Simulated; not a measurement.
input.yaml

```yaml
crystal:
  lattice:
    - [-2.9217703027, 3.32832811, 1.3260584712]
    - [3.32832811, -2.9217703027, 1.3260584712]
    - [1.8947354896, 1.8947354896, -0.5814471025]
  atoms:
    - { symbol: Pd, position: [0.008139846, 0.991860154, 1.0] }
    - { symbol: Pd, position: [0.741860154, 0.258139846, 0.5] }
hamiltonian:
  xc: revpbe
  pseudopotentials:
    kind: paw
    paw:
      Pd: "pseudopotentials/Pd.paw"
basis:
  ecutwfc: 420
  fft_grid_basis: typed
kpoints:
  mp_grid: { grid: [20, 20, 19], shift: [0, 0, 0] }
magnetization:
  spin_polarized: false
scf:
  occupations: { method: fermi_dirac, width: 0.1 }
output:
  write_density: true
  write_potential: true
  elf: true
  volumetric_format: npy
```

and its output:

```
Engine: dft, aarch64-unknown-linux-gnu
Pseudopotentials: kind: paw
Pseudopotential: Pd, paw, valence charge 18, recommended cutoff 420 eV (normal) 
Functional definition: revPBE
  parameter kappa = 1.245
  parameter beta = 0.06672455060314922
  exchange = pbe_x(kappa = kappa, mu = beta*pi^2/3)
  correlation = pbe_c(beta = beta)
Crystal: 2 atoms, lattice volume = 32.885 Å³
Basis set: ecut = 420 eV, 655 PW (Γ)
Bands: 22, of which v1, the nominal top of the filled ones, is band 18 counted from 1 (17 counted from 0)
Symmetry: 4 space group operations
Space group: C2/c (ITA 15), of the structure as read, at distance tolerance 3.2e-5 Å
k-points: 2001 of 7600
Non-local potential: Pd, projectors of the file, l = 0: 2, l = 1: 2, l = 2: 2, l = 3: 1
PAW form: soft (Blöchl's): semilocal exchange-correlation on the pseudo side does not see the compensation charge
PAW frozen core: Pd, regenerated for the run's functional, and the local potential with it (the file was generated under x = pbe(κ = 0.804, μ = 0.2195149727645171), c = pbe(β = 0.06672455060314922))
PAW one-centre angular grid: Pd, 590 points (default); XC on 64 Gauss nodes
Initial density: superposition of atomic densities (neutral atoms: chi_scale 0, normalization atom), corrected by the library's trained network
Initial wavefunctions: pseudopotential atomic-orbital guess
Functional: x = revpbe(κ = 1.245, μ = 0.2195149727645171), c = pbe(β = 0.06672455060314922)
SCF iter   1: F=—  HF=-13956.469397 eV  |F-HF|=—  |Δ(HF+E_count)|=         —  Δρ=9.30e-3  dr2=1.74e-2  ethr=1.77e-3  ⟨swp⟩=5.0  Hψ=198507  notcnv=0
SCF iter   2: F=—  HF=-13956.466333 eV  |F-HF|=—  |Δ(HF+E_count)|=   3.06e-3  Δρ=3.78e-3  dr2=3.01e-3  ethr=4.83e-5  ⟨swp⟩=1.1  Hψ=61079  notcnv=0
SCF iter   3: F=—  HF=-13956.465925 eV  |F-HF|=—  |Δ(HF+E_count)|=   4.08e-4  Δρ=7.77e-4  dr2=1.42e-4  ethr=8.37e-6  ⟨swp⟩=2.7  Hψ=63895  notcnv=0
SCF iter   4: F=—  HF=-13956.465933 eV  |F-HF|=—  |Δ(HF+E_count)|=   8.33e-6  Δρ=1.55e-4  dr2=4.75e-6  ethr=3.94e-7  ⟨swp⟩=2.3  Hψ=59719  notcnv=0
SCF iter   5: F=—  HF=-13956.465935 eV  |F-HF|=—  |Δ(HF+E_count)|=   1.10e-6  Δρ=5.04e-5  dr2=9.77e-7  ethr=1.32e-8  ⟨swp⟩=2.5  Hψ=66872  notcnv=0
SCF iter   6: F=-13956.465935 eV  HF=-13956.465935 eV  |F-HF|=7.78e-9  |Δ(HF+E_count)|=   1.81e-7  Δρ=1.44e-5  dr2=7.96e-8  ethr=2.78e-10  ⟨swp⟩=1.0  Hψ=109617  notcnv=0
SCF 1 converged in 6 iterations: F = -13956.465935 eV  dr2 = 7.96e-8
SCF converged after 6 iterations
Free energy (F): -13956.465935 eV
Harris-Foulkes:  -13956.465935 eV  (|F-HF|=7.78e-9)
Internal energy: -13956.356002 eV  (E = F + TS)
E sigma→0 (E₀):  -13956.410969 eV
Entropy (-TS):   -0.109932 eV (-54.966 meV/atom)
Fermi energy:    17.263866 eV
--- Per-component energies (eV) ---
  E_band       = -356.735006
  E_kinetic    = 1026.211196
  E_local      = -3884.657864  (includes V_loc(G=0)·N_el)
  E_nonlocal   = 433.668867
  E_hartree    = 1574.167176
  E_xc         = -336.566125
  E_vxc        = -421.629021  (∫ρ·V_xc dr)
  E_paw        = -7511.687332  (= ΣΔE_a)
  E_vpaw       = -658.654471  (= ΣTr[D̂ρ^β])
  E_aug_tail   = 0.000442  (compensation charges beyond the density's cutoff)
  E_ewald      = -5257.336039
  E_core_change = -0.156323  (= ΣΔE_core)
  E_smearing   = -0.109932  (= −TS)
  E_closure    = 0.000000  (closes the sum)
  Σ components = -13956.465935   (vs F -13956.465935, Δ=0.00e0)
--- Band table (eV; the first three rows and the last of 2001) ---
  k-point 0: bands = ["-66.6770", "-66.6308", "-32.5548", "-32.3203", "-32.2623", "-32.2302", "-32.2231", "-32.2218", "10.8604", "12.4896", "13.1307", "13.6563", "14.7838", "15.2007", "15.8926", "16.3911", "16.7834", "17.0183", "17.5436", "19.2333", "24.7650", "31.3161"]
  k-point 1: bands = ["-66.6761", "-66.6306", "-32.5520", "-32.3258", "-32.2616", "-32.2300", "-32.2299", "-32.2235", "10.9285", "12.5514", "13.1406", "13.6749", "14.7585", "15.2310", "15.8819", "16.3413", "16.8064", "17.0037", "17.2662", "19.5748", "24.7657", "30.8567"]
  k-point 2: bands = ["-66.6737", "-66.6301", "-32.5436", "-32.3417", "-32.2595", "-32.2500", "-32.2291", "-32.2286", "11.1284", "12.7308", "13.1687", "13.7261", "14.6886", "15.3235", "15.8473", "16.2169", "16.7419", "16.8537", "16.9666", "20.2954", "24.7709", "29.7545"]
  k-point 2000: bands = ["-66.6350", "-66.6347", "-32.5675", "-32.5666", "-32.2964", "-32.2952", "-32.2310", "-32.2251", "12.6121", "12.6246", "13.8338", "13.9691", "15.6470", "15.6562", "16.3749", "16.5292", "17.2632", "17.3968", "18.3766", "18.5460", "23.8255", "23.8870"]
```

Run time: the run behind this (2 atoms in its input) took 37 s of wall time on 2 threads (processor not recorded). The program was a development build.
